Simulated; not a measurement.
# Sc2GaS (P-6m2)

Theory: DFT PBE, scalar-relativistic, plane waves, PAW.

Cutoff 420 eV; k points 12×12×10 on the computed 4-atom cell (Γ-centred); Gaussian smearing, width 0.10 eV; no spin polarisation.

The structure is relaxed at this level of theory with its symmetry kept, and needn't be the ground state of this composition.

Space group P-6m2 (No. 187), hexagonal, a = 4.589 Å, c = 5.311 Å. Sc on its first site has 3 S at 2.65 Å and 2 Ga at 2.66 Å; Sc on its second site is surrounded by 3 Ga at 2.65 Å and 2 S at 2.66 Å; Ga has 5 Sc at 2.65–2.66 Å; S has 5 Sc at 2.65–2.66 Å.

| Property | Result |
| --- | --- |
| Volume per atom | 24.22 Å³ |
| Formation energy from the elements' standard states (uncorrected) | -0.805 eV/atom |
| Kohn–Sham band gap | none (metal) |
| Density of states at the Fermi level | 2.9 states/eV per cell |
| Orbital (Löwdin) character within 0.5 eV of the Fermi level | Sc 3d 57 %, Ga 4p 36 % |
| Bader charge by site (e) | Sc (1 in the cell) 1.51, Sc (1 in the cell) 1.40, Ga (1 in the cell) -1.47, S (1 in the cell) -1.44 |

Spin polarisation was left out, and a magnetic state may lie lower.

Another cell of Sc2GaS relaxed alike, in P4/mmm, lies 165 meV/atom lower, so this cell isn't the stable form at this level.

The cell was found from a structure generator's guess, not taken from experiment. Löwdin shares on free-atom orbitals overweight diffuse shells.

Wall-clock times with 4 atoms in the input, where recorded: PBE single point, 99 s on one thread of AMD EPYC 7R43 (Zen 3); PBE cell relaxation (2 runs), 2.1 to 3.5 min each on one thread of Intel Xeon Platinum 8175M (Skylake/Cascade Lake). Each time covers all that its run computed. The hosts were shared, so the times are rough. The program was a development build.
